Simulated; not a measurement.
The calculation used an electronic-structure code, DFT PBE, scalar-relativistic, plane waves, PAW. Settings: cutoff 420 eV, Γ-centred meshes spaced at most about 0.3 Å⁻¹ (2π included), Gaussian smearing. No spin polarisation.

Temperature and zero-point effects are left out.

Question: Order these relaxed structures of Mg3Te2O by energy, lowest first, with the energy over the lowest of them.
A.

```
CELL_PARAMETERS angstrom
7.26095 0.00000 0.00000
-3.63047 6.28817 0.00000
0.00000 0.00000 6.38749
ATOMIC_POSITIONS crystal
Mg 0.73678 0.00000 0.00000
Mg 0.00000 0.73678 0.00000
Mg 0.26322 0.26322 0.00000
Te 0.33333 0.66667 0.00000
Te 0.66667 0.33333 0.00000
O 0.00000 0.00000 0.00000
```

B.

```
CELL_PARAMETERS angstrom
-2.10139 6.55688 2.66734
2.10139 -6.55688 2.66734
2.10139 6.55688 -2.66734
ATOMIC_POSITIONS crystal
Mg 0.31202 0.18030 0.13172
Mg 0.04858 0.18030 0.86828
Mg 0.85282 0.35282 0.50000
Te 0.66949 0.00887 0.66061
Te 0.34826 0.00887 0.33939
O 0.99883 0.99883 0.00000
```

Answer: B (0 meV/atom), A (165 meV/atom). Forms: B Imm2; A P-62m. Counting O or Te atoms around Mg (for each partner element, those within 1.25 times its shortest distance or 1.15 times the sum of covalent radii, where it is the nearest in units of that sum or under 1.3): B has Mg 4; A has Mg 3. Both come from invented guesses. The lowest form computed isn't among them: it has space group Cmcm (No. 63), 22.9 Å³/atom and lies 136 meV/atom below the best shown.

Weakly bound directions are ill-defined at this level, which has no dispersion term (P-62m), and this can change margins and order among such cells. Spin–orbit coupling, which can matter for Te, is left out. Cells relaxed within their symmetry can be saddle points. Some candidate types were left out of the draw beforehand, so a known form may be missing.
